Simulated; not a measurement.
## A defect in a wire: armchair graphene nanoribbon (N = 7, H edges), B and B in place of neighbours C and C

Wanted: the relaxed defect and the transmission past it, beside the channels of the perfect wire.

Calculated with an electronic-structure code; DFT PBE, plane waves, PAW; relaxation of a wire's period, in the first sound run; inputs show where later runs differ.

### 1. Set-up

The cell holds 18 atoms: 14 C and 4 H. Its edges and angles: a = 16.232 Å, b = 7.000 Å, c = 4.260 Å, α = 90.0°, β = 90.0°, γ = 90.0°. Vacuum lies along a and b. The structure's axis is c.

### 2. Relaxation of atoms and period

Band widths follow the bond lengths, so the wire is relaxed first. The atoms and the third cell vector are free; the box across stays fixed as vacuum. A Fermi-Dirac smearing is set since the result may be a metal. The pressure printed is a third of the stress's trace over the whole box, vacuum included; only the stress along the axis is relaxed.

File input.yaml:

```yaml
crystal:
  lattice:
    - [16.232, 0.0, 0.0]
    - [0.0, 7.0, 0.0]
    - [0.0, 0.0, 4.26]
  atoms:
    - { symbol: C, position: [0.272711137, 0.5, 0.0] }
    - { symbol: C, position: [0.424233571, 0.5, 0.0] }
    - { symbol: C, position: [0.575756005, 0.5, 0.0] }
    - { symbol: C, position: [0.727278439, 0.5, 0.0] }
    - { symbol: C, position: [0.272711137, 0.5, 0.333333333] }
    - { symbol: C, position: [0.424233571, 0.5, 0.333333333] }
    - { symbol: C, position: [0.575756005, 0.5, 0.333333333] }
    - { symbol: C, position: [0.727278439, 0.5, 0.333333333] }
    - { symbol: H, position: [0.21562346, 0.5, 0.458920188] }
    - { symbol: H, position: [0.784366117, 0.5, 0.458920188] }
    - { symbol: C, position: [0.348472354, 0.5, 0.5] }
    - { symbol: C, position: [0.499994788, 0.5, 0.5] }
    - { symbol: C, position: [0.651517222, 0.5, 0.5] }
    - { symbol: C, position: [0.348472354, 0.5, 0.833333333] }
    - { symbol: C, position: [0.499994788, 0.5, 0.833333333] }
    - { symbol: C, position: [0.651517222, 0.5, 0.833333333] }
    - { symbol: H, position: [0.21562346, 0.5, 0.874413146] }
    - { symbol: H, position: [0.784366117, 0.5, 0.874413146] }
kpoints:
  mp_grid: { grid: [1, 1, 19] }
scf:
  occupations: { method: fermi_dirac, width: 0.05 }
hamiltonian:
  xc: pbe
relax:
  cell: { fix: [a, b, alpha, beta, gamma] }
  max_steps: 60
```

The run is started by

```bash
$ dft run input.yaml --threads 4 --pin off --max-ram 16384MiB --backend cpu --events-out ev --progress --plain --runs-dir out
```

Numbers of over 12 decimals in the logs are rounded to 6 here.

The log of the run:

```text
Engine: dft, aarch64-unknown-linux-gnu
Pseudopotentials: kind: paw
Pseudopotential: C, paw, valence charge 4, recommended cutoff 420 eV (normal), C.paw
Pseudopotential: H, paw, valence charge 1, recommended cutoff 420 eV (normal), H.paw
Functional definition: PBE
  parameter kappa = 0.804
  parameter beta = 0.066725
  exchange = pbe_x(kappa = kappa, mu = beta*pi^2/3)
  correlation = pbe_c(beta = beta)
Crystal: 18 atoms, lattice volume = 484.038 Å³
Basis set: ecut = 420 eV, 9487 PW (Γ), exchange–correlation on 240×96×60 points (8 copies of the dense FFT grid, shifted against one another)
Bands: 48, of which v1, the nominal top of the filled ones, is band 30 counted from 1 (29 counted from 0)
Symmetry: 8 space group operations
Space group: Pmmm (ITA 47), of the structure as read, at distance tolerance 7.9e-5 Å
k-points: 10 of 19
Non-local potential: C, projectors of the file, l = 0: 2, l = 1: 2, l = 2: 1
Non-local potential: H, projectors of the file, l = 0: 2, l = 1: 1
PAW form: soft (Blöchl's): semilocal exchange-correlation on the pseudo side does not see the compensation charge
PAW one-centre angular grid: C, 110 points (default); XC on 64 Gauss nodes
PAW one-centre angular grid: H, 110 points (default); XC on 64 Gauss nodes
Initial density: superposition of atomic densities (neutral atoms: chi_scale 0, normalization atom), corrected by the library's trained network
Initial wavefunctions: pseudopotential atomic-orbital guess
Functional: x = pbe(κ = 0.804, μ = 0.219515), c = pbe(β = 0.066725)
SCF iter   1: F=—  HF=-3576.224013 eV  |F-HF|=—  |Δ(HF+E_count)|=         —  Δρ=2.51e-3  dr2=1.14e-1  ethr=1.77e-3  ⟨swp⟩=8.6  Hψ=2666  notcnv=0  defer=90
preconditioner: auto → Resta (q_TF=auto, 1.927 Å⁻¹)  ε∞=1.9  [insulator: Δε(μ)=1.483 eV  Ē_g=14.134 eV  σ=0.050 eV  W_gap=1.00  n_scr=66 (ndim 8)  ℏωp=13.1 eV  f_vac=0.631  D(μ)=0.00/eV (n_scr^D=0)  ε∞_Penn≈1.9  vacuum switching on, ρ_ref=1.4e-2 e/Å³]
SCF iter   2: F=—  HF=-3576.205329 eV  |F-HF|=—  |Δ(HF+E_count)|=   1.87e-2  Δρ=2.06e-3  dr2=3.91e-2  ethr=1.90e-4  ⟨swp⟩=2.4  Hψ=781  notcnv=0  defer=109
SCF iter   3: F=—  HF=-3576.199003 eV  |F-HF|=—  |Δ(HF+E_count)|=   6.33e-3  Δρ=9.06e-4  dr2=4.69e-3  ethr=6.51e-5  ⟨swp⟩=2.0  Hψ=631  notcnv=0  defer=109
SCF iter   4: F=—  HF=-3576.199482 eV  |F-HF|=—  |Δ(HF+E_count)|=   4.78e-4  Δρ=2.94e-4  dr2=4.41e-4  ethr=7.82e-6  ⟨swp⟩=2.7  Hψ=712  notcnv=0  defer=109
SCF iter   5: F=—  HF=-3576.199823 eV  |F-HF|=—  |Δ(HF+E_count)|=   3.42e-4  Δρ=8.18e-5  dr2=2.83e-5  ethr=7.35e-7  ⟨swp⟩=2.0  Hψ=678  notcnv=0  defer=109
SCF iter   6: F=—  HF=-3576.199915 eV  |F-HF|=—  |Δ(HF+E_count)|=   9.15e-5  Δρ=2.42e-5  dr2=2.10e-6  ethr=4.72e-8  ⟨swp⟩=2.0  Hψ=768  notcnv=0  defer=109
SCF iter   7: F=-3576.199915 eV  HF=-3576.199915 eV  |F-HF|=1.32e-7  |Δ(HF+E_count)|=   5.18e-7  Δρ=5.14e-6  dr2=8.91e-8  ethr=1.67e-10  ⟨swp⟩=3.5  Hψ=1788  notcnv=0
SCF 1 converged in 7 iterations: F = -3576.199915 eV  dr2 = 8.91e-8
  greatest PAW one-centre occupation: 0.674 electrons in one spin orbital (limit 2), on the C atom at site 6 (counted from 0), in its partial waves of l = 0
relax step   1: F+E_penalty+E_count = -3576.19991546 eV  Δ(F+E_penalty+E_count) = +0.000e0 eV  max|allowed force component| = 2.461e0 eV/Å  Δτ_max = 0.0000 Å  P = +0.466 GPa  Ω = 484.038 Å³  fix = [a, b, alpha, beta, gamma]  reactions: a +0.483, b +0.101 GPa  (7 SCF iters, dr2 threshold 1.00e-7 eV, accepted)
Crystal: 18 atoms, lattice volume = 487.941 Å³
Basis set: ecut = 420 eV, 9563 PW (Γ), exchange–correlation on 240×96×60 points (8 copies of the dense FFT grid, shifted against one another)
Initial density: handed on by an earlier stage of this run
Initial wavefunctions: those handed on with the density
iter 1 solved again at ethr=1.38e-4 eV; its pass at ethr=3.10e-3 eV (dr2=8.30e-2 eV) is discarded
SCF iter   1: F=—  HF=-3576.423690 eV  |F-HF|=—  |Δ(HF+E_count)|=         —  Δρ=4.88e-3  dr2=8.74e-2  ethr=1.38e-4  ⟨swp⟩=5.1  Hψ=2041  notcnv=0
preconditioner: auto → Resta (q_TF=auto, 1.924 Å⁻¹)  ε∞=1.9  [insulator: Δε(μ)=1.531 eV  Ē_g=13.807 eV  σ=0.050 eV  W_gap=1.00  n_scr=66 (ndim 8)  ℏωp=13.0 eV  f_vac=0.636  D(μ)=0.00/eV (n_scr^D=0)  ε∞_Penn≈1.9  vacuum switching on, ρ_ref=1.4e-2 e/Å³]
SCF iter   2: F=—  HF=-3576.403784 eV  |F-HF|=—  |Δ(HF+E_count)|=   1.99e-2  Δρ=2.05e-3  dr2=1.44e-2  ethr=1.38e-4  ⟨swp⟩=2.1  Hψ=871  notcnv=0
SCF iter   3: F=—  HF=-3576.402610 eV  |F-HF|=—  |Δ(HF+E_count)|=   1.17e-3  Δρ=9.34e-4  dr2=4.34e-3  ethr=2.40e-5  ⟨swp⟩=2.1  Hψ=731  notcnv=0
SCF iter   4: F=—  HF=-3576.402200 eV  |F-HF|=—  |Δ(HF+E_count)|=   4.10e-4  Δρ=3.10e-4  dr2=3.57e-4  ethr=7.23e-6  ⟨swp⟩=2.2  Hψ=660  notcnv=0
SCF iter   5: F=—  HF=-3576.402300 eV  |F-HF|=—  |Δ(HF+E_count)|=   1.00e-4  Δρ=9.24e-5  dr2=2.85e-5  ethr=5.95e-7  ⟨swp⟩=2.0  Hψ=670  notcnv=0
SCF iter   6: F=-3576.402308 eV  HF=-3576.402307 eV  |F-HF|=6.32e-7  |Δ(HF+E_count)|=   6.98e-6  Δρ=2.01e-5  dr2=1.46e-6  ethr=3.00e-9  ⟨swp⟩=3.7  Hψ=1892  notcnv=0
SCF 2 converged in 6 iterations: F = -3576.402308 eV  dr2 = 1.46e-6
  greatest PAW one-centre occupation: 0.676 electrons in one spin orbital (limit 2), on the C atom at site 7 (counted from 0), in its partial waves of l = 0
relax step   2: F+E_penalty+E_count = -3576.40230767 eV  Δ(F+E_penalty+E_count) = -2.024e-1 eV  max|allowed force component| = 7.561e-1 eV/Å  Δτ_max = 0.0478 Å  P = +0.131 GPa  Ω = 487.941 Å³  energy of the carried Pulay correction = -3.796e-3 eV  fix = [a, b, alpha, beta, gamma]  reactions: a +0.355, b +0.092 GPa  (6 SCF iters, dr2 threshold 1.80e-6 eV, accepted)
Crystal: 18 atoms, lattice volume = 488.432 Å³
Basis set: ecut = 420 eV, 9567 PW (Γ), exchange–correlation on 240×96×60 points (8 copies of the dense FFT grid, shifted against one another)
iter 1 solved again at ethr=1.83e-5 eV; its pass at ethr=3.10e-3 eV (dr2=1.10e-2 eV) is discarded
SCF iter   1: F=—  HF=-3576.422224 eV  |F-HF|=—  |Δ(HF+E_count)|=         —  Δρ=1.77e-3  dr2=1.14e-2  ethr=1.83e-5  ⟨swp⟩=2.9  Hψ=1871  notcnv=0
preconditioner: auto → Resta (q_TF=auto, 1.924 Å⁻¹)  ε∞=1.9  [insulator: Δε(μ)=1.587 eV  Ē_g=13.809 eV  σ=0.050 eV  W_gap=1.00  n_scr=66 (ndim 8)  ℏωp=13.0 eV  f_vac=0.635  D(μ)=0.00/eV (n_scr^D=0)  ε∞_Penn≈1.9  vacuum switching on, ρ_ref=1.4e-2 e/Å³]
SCF iter   2: F=—  HF=-3576.419409 eV  |F-HF|=—  |Δ(HF+E_count)|=   2.82e-3  Δρ=7.48e-4  dr2=2.13e-3  ethr=1.83e-5  ⟨swp⟩=2.0  Hψ=681  notcnv=0
SCF iter   3: F=—  HF=-3576.419141 eV  |F-HF|=—  |Δ(HF+E_count)|=   2.68e-4  Δρ=3.63e-4  dr2=6.83e-4  ethr=3.55e-6  ⟨swp⟩=2.0  Hψ=670  notcnv=0
SCF iter   4: F=—  HF=-3576.419134 eV  |F-HF|=—  |Δ(HF+E_count)|=   6.85e-6  Δρ=9.03e-5  dr2=2.73e-5  ethr=1.14e-6  ⟨swp⟩=2.1  Hψ=633  notcnv=0
SCF iter   5: F=—  HF=-3576.419137 eV  |F-HF|=—  |Δ(HF+E_count)|=   2.81e-6  Δρ=2.77e-5  dr2=3.28e-6  ethr=4.56e-8  ⟨swp⟩=2.1  Hψ=744  notcnv=0
SCF iter   6: F=-3576.419137 eV  HF=-3576.419137 eV  |F-HF|=4.22e-8  |Δ(HF+E_count)|=   2.15e-7  Δρ=7.21e-6  dr2=1.70e-7  ethr=3.00e-9  ⟨swp⟩=5.0  Hψ=1546  notcnv=0
SCF 3 converged in 6 iterations: F = -3576.419137 eV  dr2 = 1.70e-7
  greatest PAW one-centre occupation: 0.678 electrons in one spin orbital (limit 2), on the C atom at site 7 (counted from 0), in its partial waves of l = 0
relax step   3: F+E_penalty+E_count = -3576.41913715 eV  Δ(F+E_penalty+E_count) = -1.683e-2 eV  max|allowed force component| = 5.946e-2 eV/Å  Δτ_max = 0.0148 Å  P = +0.068 GPa  Ω = 488.432 Å³  energy of the carried Pulay correction = -4.272e-3 eV  fix = [a, b, alpha, beta, gamma]  reactions: a -0.023, b +0.090 GPa  (6 SCF iters, dr2 threshold 1.80e-6 eV, accepted)
[...]
relax step   4: F+E_penalty+E_count = -3576.41926857 eV  Δ(F+E_penalty+E_count) = -1.314e-4 eV  max|allowed force component| = 1.199e-2 eV/Å  Δτ_max = 0.0021 Å  P = +0.026 GPa  Ω = 488.586 Å³  energy of the carried Pulay correction = -4.421e-3 eV  fix = [a, b, alpha, beta, gamma]  reactions: a -0.008, b +0.090 GPa  (5 SCF iters, dr2 threshold 2.21e-7 eV, accepted)
[...]
relax step   5: F+E_penalty+E_count = -3576.41929010 eV  Δ(F+E_penalty+E_count) = -2.153e-5 eV  max|allowed force component| = 1.770e-2 eV/Å  Δτ_max = 0.0023 Å  P = +0.042 GPa  Ω = 488.547 Å³  energy of the carried Pulay correction = -4.383e-3 eV  fix = [a, b, alpha, beta, gamma]  (6 SCF iters, dr2 threshold 8.99e-9 eV, rejected (line search))
[...]
relax step   6: F+E_penalty+E_count = -3576.41931178 eV  Δ(F+E_penalty+E_count) = -4.321e-5 eV  max|allowed force component| = 1.084e-3 eV/Å  Δτ_max = 0.0009 Å  P = +0.031 GPa  Ω = 488.563 Å³  energy of the carried Pulay correction = -4.399e-3 eV  fix = [a, b, alpha, beta, gamma]  reactions: a +0.000, b +0.090 GPa  (7 SCF iters, accepted)
Initial wavefunctions: pseudopotential atomic-orbital guess (no wavefunctions were taken with the density)
iter 1 solved again at ethr=3.58e-7 eV; its pass at ethr=3.10e-3 eV (dr2=2.15e-4 eV) is discarded
SCF iter   1: F=—  HF=-3576.423058 eV  |F-HF|=—  |Δ(HF+E_count)|=         —  Δρ=5.29e-5  dr2=1.01e-6  ethr=3.58e-7  ⟨swp⟩=9.8  Hψ=5346  notcnv=0  defer=2
preconditioner: auto → Resta (q_TF=auto, 1.924 Å⁻¹)  ε∞=1.9  [insulator: Δε(μ)=1.572 eV  Ē_g=13.816 eV  σ=0.050 eV  W_gap=1.00  n_scr=66 (ndim 8)  ℏωp=13.0 eV  f_vac=0.635  D(μ)=0.00/eV (n_scr^D=0)  ε∞_Penn≈1.9  vacuum switching on, ρ_ref=1.4e-2 e/Å³]
SCF iter   2: F=—  HF=-3576.423660 eV  |F-HF|=—  |Δ(HF+E_count)|=   6.02e-4  Δρ=2.67e-5  dr2=2.49e-7  ethr=1.69e-9  ⟨swp⟩=3.2  Hψ=957  notcnv=0  defer=3
SCF iter   3: F=—  HF=-3576.423928 eV  |F-HF|=—  |Δ(HF+E_count)|=   2.68e-4  Δρ=3.16e-6  dr2=2.65e-8  ethr=4.15e-10  ⟨swp⟩=2.3  Hψ=799  notcnv=0  defer=3
SCF iter   4: F=—  HF=-3576.423933 eV  |F-HF|=—  |Δ(HF+E_count)|=   4.77e-6  Δρ=7.49e-7  dr2=4.97e-9  ethr=4.42e-11  ⟨swp⟩=2.1  Hψ=665  notcnv=0  defer=3
SCF iter   5: F=—  HF=-3576.423933 eV  |F-HF|=—  |Δ(HF+E_count)|=   1.65e-8  Δρ=4.31e-7  dr2=7.76e-10  ethr=8.29e-12  ⟨swp⟩=2.1  Hψ=594  notcnv=0  defer=3
SCF iter   6: F=-3576.423933 eV  HF=-3576.423933 eV  |F-HF|=2.65e-10  |Δ(HF+E_count)|=   3.36e-9  Δρ=1.11e-7  dr2=6.87e-11  ethr=1.00e-12  ⟨swp⟩=5.0  Hψ=1617  notcnv=0
SCF 7 converged in 6 iterations: F = -3576.423933 eV  dr2 = 6.87e-11
relax step   7: F+E_penalty+E_count = -3576.42393294 eV  Δ(F+E_penalty+E_count) = -4.621e-3 eV  max|allowed force component| = 7.418e-4 eV/Å  Δτ_max = 0.0000 Å  P = +0.042 GPa  Ω = 488.563 Å³  fix = [a, b, alpha, beta, gamma]  reactions: a -0.002, b +0.111 GPa  stress off target by 1.68e-2 GPa on what of the cell is left free  SCF on the basis re-selected at this cell (its energy is not comparable with the rows above)  (6 SCF iters)
basis re-selected at this cell: Δ(F+E_penalty+E_count) = -4.621e-3 eV, ΔP = +0.011 GPa vs the last step (what re-selecting the basis moved, of the pressure what is left beyond the Pulay correction that the steps carried, after the strain that the cell walked since its last selection, with what the two solves' SCF thresholds leave and, on support functions, any second-order correction that the steps lacked; it is no m [...]
SCF converged after 6 iterations
Free energy (F): -3576.423933 eV
Harris-Foulkes:  -3576.423933 eV  (|F-HF|=2.65e-10)
Internal energy: -3576.423933 eV  (E = F + TS)
E sigma→0 (E₀):  -3576.423933 eV
Entropy (-TS):   -0.000000 eV (-0.000 meV/atom)
Fermi energy:    -0.951112 eV
--- Per-component energies (eV) ---
  E_band       = -588.751688
  E_kinetic    = 1323.774171
  E_local      = -11632.444918  (includes V_loc(G=0)·N_el)
  E_nonlocal   = 389.269068
  E_hartree    = 5152.218326
  E_xc         = -706.310600
  E_vxc        = -875.886982  (∫ρ·V_xc dr)
  E_paw        = -1392.964600  (= ΣΔE_a)
  E_vpaw       = -97.894542  (= ΣTr[D̂ρ^β])
  E_aug_tail   = -0.005464  (compensation charges beyond the density's cutoff)
  E_ewald      = 3290.040085
  E_smearing   = -0.000000  (= −TS)
  E_closure    = 0.000000  (closes the sum)
  Σ components = -3576.423933   (vs F -3576.423933, Δ=0.00e0)
--- Forces (eV/Å), atoms counted from 1 ---
  atom   1  C     -0.00053506     0.00000000    -0.00025331
  atom   2  C      0.00020197    -0.00000000    -0.00074180
  atom   3  C     -0.00020197     0.00000000    -0.00074180
  atom   4  C      0.00053506     0.00000000    -0.00025331
  atom   5  C     -0.00053506    -0.00000000     0.00025331
  atom   6  C      0.00020197     0.00000000     0.00074180
  atom   7  C     -0.00020197     0.00000000     0.00074180
  atom   8  C      0.00053506    -0.00000000     0.00025331
  atom   9  H      0.00035036    -0.00000000     0.00000669
  atom  10  H     -0.00035036     0.00000000     0.00000669
  atom  11  C      0.00033256    -0.00000000    -0.00018573
  atom  12  C      0.00000000     0.00000000     0.00036464
  atom  13  C     -0.00033256    -0.00000000    -0.00018573
  atom  14  C      0.00033256    -0.00000000     0.00018573
  atom  15  C      0.00000000     0.00000000    -0.00036464
  atom  16  C     -0.00033256    -0.00000000     0.00018573
  atom  17  H      0.00035036     0.00000000    -0.00000669
  atom  18  H     -0.00035036     0.00000000    -0.00000669
  max |Σ_I F_I| component: 4.34e-19 eV/Å
--- Stress (GPa, compression-positive) ---
       -0.002133       0.000000       0.000000
        0.000000       0.111121       0.000000
        0.000000       0.000000       0.016830
  P = ⅓ Tr σ = 0.0419 GPa (0.419 kbar)
--- Relaxed structure (6 steps of the walk, 5 accepted, 1 SCFs on fresh bases) ---
  F+E_penalty+E_count = -3576.42393294 eV   max|allowed force component| = 7.418e-4 eV/Å   (the final SCF, on the basis selected at the relaxed cell)
  cell:  # Å, volume = 488.5629 Å³
    - [16.232, 0.0, 0.0]
    - [0.0, 7.0, 0.0]
    - [0.0, 0.0, 4.299821]
  atoms:
    - { symbol: C, position: [0.273844, 0.5, 0.00736706] }
    - { symbol: C, position: [0.423836, 0.5, -0.00025673] }
    - { symbol: C, position: [0.576164, 0.5, -0.00025673] }
    - { symbol: C, position: [0.726156, 0.5, 0.00736706] }
    - { symbol: C, position: [0.273844, 0.5, 0.325966] }
    - { symbol: C, position: [0.423836, 0.5, 0.333590] }
    - { symbol: C, position: [0.576164, 0.5, 0.333590] }
    - { symbol: C, position: [0.726156, 0.5, 0.325966] }
    - { symbol: H, position: [0.214811, 0.5, 0.445614] }
    - { symbol: H, position: [0.785189, 0.5, 0.445614] }
    - { symbol: C, position: [0.348110, 0.5, 0.499145] }
    - { symbol: C, position: [0.5, 0.5, 0.501347] }
    - { symbol: C, position: [0.651890, 0.5, 0.499145] }
    - { symbol: C, position: [0.348110, 0.5, 0.834188] }
    - { symbol: C, position: [0.5, 0.5, 0.831986] }
    - { symbol: C, position: [0.651890, 0.5, 0.834188] }
    - { symbol: H, position: [0.214811, 0.5, 0.887720] }
    - { symbol: H, position: [0.785189, 0.5, 0.887720] }
```

Run time: 20 s. Hardware: 4 threads of Arm Neoverse V2, shared host; peak memory 0.95 GiB; 75 s of CPU time.

The steps of the relaxation:

```
step  energy less that of the first step (eV)  largest force component (eV/Å)  pressure (GPa)  volume (Å³)
   1                                   0.0000                          2.4610            0.47       484.04
   2                                  -0.2024                          0.7561            0.13       487.94
   3                                  -0.2192                          0.0595            0.07       488.43
   4                                  -0.2194                          0.0120            0.03       488.59
   5                                  -0.2194                          0.0177            0.04       488.55
   6                                  -0.2194                          0.0011            0.03       488.56
  7*                                  -0.2240                          0.0007            0.04       488.56
```

Relaxation steps marked * repeat the geometry before them on a plane-wave basis chosen anew for their cell, so energy and pressure can jump there. Relaxation step 5 was tried and not accepted.

The run keeps the 8 symmetry operations that it works with, so distortions that break them were not tested.

```
cell as run  before  after  change
      c (Å)   4.260  4.300  +0.9 %
```

The atoms that moved most (Å, along periodic axes as changes of fractional coordinates times the final cell, across vacuum about the mean position):

```
atom      dx     dy      dz  length
  H9  -0.013  0.000  -0.057   0.059
 H10   0.013  0.000  -0.057   0.059
 H17  -0.013  0.000   0.057   0.059
 H18   0.013  0.000   0.057   0.059
  C1   0.018  0.000   0.032   0.037
  C5   0.018  0.000  -0.032   0.037
  C4  -0.018  0.000   0.032   0.037
  C8  -0.018  0.000  -0.032   0.037
```

This step gave:

* cell length along the wire: 4.300 Å

The cell's length comes to 4.300 Å with spin left out.

(Part 1 of 4 ends here.)

[Logs are printed without paths, hosts, clocks, repeated set-up lines and the standing remarks that a program may print on its own settings, such as how far it seeks lower states.]

[Hosts, paths, dates, database ids (printed as entryN), source tags and the programs' standing remarks are cut or masked in the printed files.]
